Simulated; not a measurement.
Computed with an electronic-structure code, DFT PBE, scalar-relativistic, plane waves, PAW. Settings: cutoff 420 eV, Γ-centred meshes spaced at most about 0.3 Å⁻¹, and about 0.25 Å⁻¹ or finer for metals (2π included), Gaussian smearing. No spin polarisation.

These are static total energies at zero pressure.

Compare these two cells of LaLu₂N₃, each relaxed at this level.

A. Space group P-3m1 (No. 164), trigonal, a = 3.483 Å, c = 8.627 Å. La has 6 N at 2.58 Å, 6 La at 3.48 Å and 6 Lu at 3.58 Å; around Lu lie 6 N at 2.42 Å, 9 Lu at 3.37–3.48 Å and 3 La at 3.58 Å; N on a site of symmetry -3m has 6 Lu at 2.42 Å; N on a site of symmetry 3m is surrounded by 3 Lu at 2.42 Å and 3 La at 2.58 Å.

B. Space group C2/c (No. 15), monoclinic, a = 6.102 Å, b = 10.535 Å, c = 6.033 Å, β = 109.2°. Around La lie 6 N at 2.50–2.59 Å, 2 La at 3.47 Å and 10 Lu at 3.50–3.56 Å; around Lu on its first site lie 6 N at 2.37–2.49 Å, 7 Lu at 3.45–3.54 Å and 5 La at 3.51–3.52 Å; Lu on its second site is surrounded by 2 N at 2.33 Å, 4 N at 2.47–2.54 Å, 7 Lu at 3.45–3.54 Å and 5 La at 3.50–3.56 Å; N on a site of symmetry 1 is surrounded by 4 Lu at 2.33–2.54 Å and 2 La at 2.58–2.59 Å; N on a site of symmetry -1 is surrounded by 4 Lu at 2.47 Å and 2 La at 2.50 Å.

Question: Which form is favoured at zero pressure, and by what margin per atom?

Answer: A is lower, by 24 meV/atom. A has La and Lu ordered on rock salt sites, space group P-3m1 (No. 164), 15.1 Å³/atom and no gap on its mesh; B has La and Lu ordered on rock salt sites, space group C2/c (No. 15), 15.3 Å³/atom and a gap of 0.13 eV. Both come from invented guesses.

For metals, differences of a few meV/atom aren't resolved. Kohn–Sham gaps at this level usually fall short of measured ones. Cells relaxed within their symmetry can be saddle points.
